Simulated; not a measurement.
CdI2 (1T monolayer), relaxed with r2SCAN. The sheet's in-plane cell has a = 4.290 Å, b = 4.290 Å (γ = 120.0°), and its outermost atoms lie 3.43 Å apart along the normal. Around Cd lie 6 I at 3.01 Å; around I lie 3 Cd at 3.01 Å.

```
Cd I
1.0
     4.28995    0.00000    0.00000
    -2.14498    3.71521    0.00000
     0.00000    0.00000   30.57326
Cd I
1 2
Direct
  0.00000 0.00000 0.29437
  0.33333 0.66667 0.35044
  0.66667 0.33333 0.23831
```
Periodic in the plane only; c spans the vacuum.

3 runs of the program on this cell differ in the functional (and in the settings that go with it). Levels are in eV from each run's valence top; v1 is the last filled band, c1 the first empty one.

Run A, mean stress -0.1 N/m (compression positive):

| point | v5 | v3 | v1 | c1 | c2 | c3 |
| --- | --- | --- | --- | --- | --- | --- |
| Γ | -0.83 | -0.29 | -0.02 | 4.55 | 6.16 | 7.29 |
| M | -3.02 | -1.40 | -0.21 | 4.16 | 6.81 | 8.00 |
| K | -2.45 | -2.09 | -0.61 | 4.87 | 7.93 | 7.93 |

Run B, mean stress -1.9 N/m (compression positive):

| point | v5 | v3 | v1 | c1 | c2 | c3 |
| --- | --- | --- | --- | --- | --- | --- |
| Γ | -0.78 | -0.29 | -0.01 | 2.64 | 4.31 | 6.12 |
| M | -2.80 | -1.31 | -0.19 | 2.33 | 4.98 | 6.27 |
| K | -2.26 | -1.95 | -0.55 | 2.98 | 6.09 | 6.09 |

Run C, mean stress -0.2 N/m (compression positive):

| point | v5 | v3 | v1 | c1 | c2 | c3 |
| --- | --- | --- | --- | --- | --- | --- |
| Γ | -0.80 | -0.28 | -0.02 | 4.04 | 5.72 | 7.09 |
| M | -2.88 | -1.35 | -0.20 | 3.54 | 6.33 | 7.48 |
| K | -2.34 | -1.99 | -0.57 | 4.21 | 7.44 | 7.44 |

Problem. Match the runs to LDA, r2SCANh, PBE0.

Solution. A is PBE0, B is LDA, C is r2SCANh. In order of the gap: LDA 2.33, r2SCANh 3.54, PBE0 4.16 eV.

The calculation is spin-unpolarised, and the structure need not be a phase that has been made.

Spin-orbit coupling is left out, which matters wherever the heavy atoms make up the band edges.

The program warns that its thresholds are loose for a hybrid's stress.

The meshes of the hybrids are coarse, so their gaps aren't converged to the digits shown.

Wall-clock times with 3 atoms in the input: LDA single point, 8.4 s on 2 threads; PBE band structure, 12 s on 2 threads; r2SCAN relaxation, 21 s on one NVIDIA H100 GPU, with 2 threads; PBE relaxation, 23 s on one NVIDIA H100 GPU, with 2 threads; r2SCANh single point, 98 s on one NVIDIA H100 GPU, with 2 threads; PBE0 single point, 1.7 min on one NVIDIA H100 GPU, with 2 threads. They ran on 2 threads of AMD EPYC 7R13 (Zen 3), plus one NVIDIA H100 GPU for 4 of the runs. This isn't a like-for-like benchmark. The hosts were shared, so the times are rough. The program was a development build.
